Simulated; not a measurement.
System: CeGa2Pd2, a cell derived from the structure in space group 129 by a strain and random displacements, 10 atoms in the cell.

```
Ce Ga Pd
1.0
     4.42521    0.00159   -0.06173
     0.00159    4.32713   -0.01124
    -0.14109   -0.02570    9.97749
Ce Ga Pd
2 4 4
Direct
  0.84201 0.81402 0.30983
  0.34792 0.31778 0.81440
  0.85311 0.33824 0.55485
  0.34972 0.80959 0.56514
  0.84395 0.82403 0.93865
  0.34139 0.32545 0.18460
  0.85537 0.31555 0.06302
  0.33591 0.81244 0.07224
  0.83853 0.80628 0.68511
  0.35796 0.31083 0.43203
```

The calculation used a development build, PBE, plane waves, PAW datasets (generated soft set 1).

Cutoff 420 eV; k-mesh 3×3×1 Γ-centred; Fermi–Dirac smearing of 0.15 eV; no spin polarisation; no spin–orbit coupling.

As given, the pressure is 2.96 GPa.

```csv
atom,Fx (eV/Å),Fy (eV/Å),Fz (eV/Å)
Ce1,0.052,0.190,0.377
Ce2,-0.028,-0.025,-0.346
Ga3,0.363,-1.018,-0.091
Ga4,-0.589,0.220,-0.143
Ga5,-0.276,-0.315,-0.366
Ga6,0.577,-0.522,0.604
Pd7,-0.571,0.264,-0.096
Pd8,0.316,0.444,-0.671
Pd9,0.519,0.904,0.665
Pd10,-0.364,-0.143,0.068
```

Q: The cell is scaled to 98 % of its volume at fixed fractional coordinates. What happens?

A: The pressure increases by 2.38 GPa to 5.34 GPa, a clamped-ion bulk modulus of about 118 GPa at this volume, and the free energy changes by +9.8 meV/atom.

| atom | Fx (eV/Å) | Fy (eV/Å) | Fz (eV/Å) |
| --- | --- | --- | --- |
| Ce1 | 0.058 | 0.202 | 0.414 |
| Ce2 | -0.030 | -0.032 | -0.378 |
| Ga3 | 0.397 | -1.100 | -0.095 |
| Ga4 | -0.640 | 0.236 | -0.155 |
| Ga5 | -0.305 | -0.337 | -0.442 |
| Ga6 | 0.625 | -0.558 | 0.687 |
| Pd7 | -0.627 | 0.283 | -0.093 |
| Pd8 | 0.354 | 0.481 | -0.724 |
| Pd9 | 0.561 | 0.984 | 0.744 |
| Pd10 | -0.393 | -0.160 | 0.043 |

The stress includes the program's correction for the finite plane-wave basis.

The k-mesh is coarse, so these values belong to this mesh and can lie far from the converged ones. The open f shell is treated without spin here, so this is a model state and not the ground state.
